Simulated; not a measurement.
The calculation used an electronic-structure code, DFT PBE, scalar-relativistic, plane waves, PAW, and for the lanthanide a 4f-in-core norm-conserving potential. All cells share a 690 eV cutoff and Γ-centred k meshes spaced about 0.3 Å⁻¹ or finer (0.25 for metals, 2π included). Collinear spin in cells that started with moments and kept them past the coarse steps, no spin elsewhere.

All energies are static (0 K, no zero-point motion). All come from trial cells, and lower structures may exist.

Task: Order these relaxed structures of HoCoN2 by energy, lowest first, with the energy over the lowest of them.
A.

```
Ho Co N
1.0
     3.73867    0.00000    0.00000
     0.00000    3.73867    0.00000
     0.00000    0.00000    3.26292
Ho Co N
1 1 2
Cartesian
  1.8693 1.8693 1.6315
  0.0000 0.0000 0.0000
  1.8693 0.0000 0.0000
  0.0000 1.8693 0.0000
```

B.

```
Ho Co N
1.0
    -1.90529    1.90529    3.93404
     1.90529   -1.90529    3.93404
     1.90529    1.90529   -3.93404
Ho Co N
1 1 2
Direct
  0.80988 0.80988 0.00000
  0.16125 0.16125 0.00000
  0.16548 0.66548 0.50000
  0.66548 0.16548 0.50000
```

C.

```
Ho Co N
1.0
     3.27000    0.00000    0.00000
     0.00000    3.27000    0.00000
     0.00000    0.00000    4.43010
Ho Co N
1 1 2
Direct
  0.00000 0.00000 0.50000
  0.50000 0.50000 0.00000
  0.00000 0.00000 0.00000
  0.50000 0.50000 0.50000
```

Result: A (0 meV/atom), B (335 meV/atom), C (382 meV/atom). Forms: A P4/mmm, moments up to 1.2 μB; B I4mm, moments up to 0.9 μB; C Ho and Co ordered on rock salt sites, P4/mmm, moments up to 1.9 μB. Counting N atoms around Co and Ho (those within 1.25 times the shortest such distance or 1.15 times the sum of covalent radii, 1.27 where that leaves under three): A has Ho 8, Co 4; B has Ho 4, Co 4; C has Ho 6, Co 6.

Another magnetic order may lie lower. Cells relaxed within their symmetry can be saddle points. Some candidate types were left out of the draw beforehand, so a known form may be missing.

The lanthanide is trivalent by construction, without f bands, f moments or other valences.

Time and hardware: 6 of the runs behind this (PBE cell relaxation; inputs of 4 atoms) took 17 s to 15 min of wall time each (median 3.3 min), on one thread of Arm Neoverse V1. Launch command: `dft run input.yaml --threads 1 --pin off --max-ram 2816MiB --backend cpu --events-out ev --progress --plain --runs-dir out`. The hosts were shared with other jobs. The program was a development build.
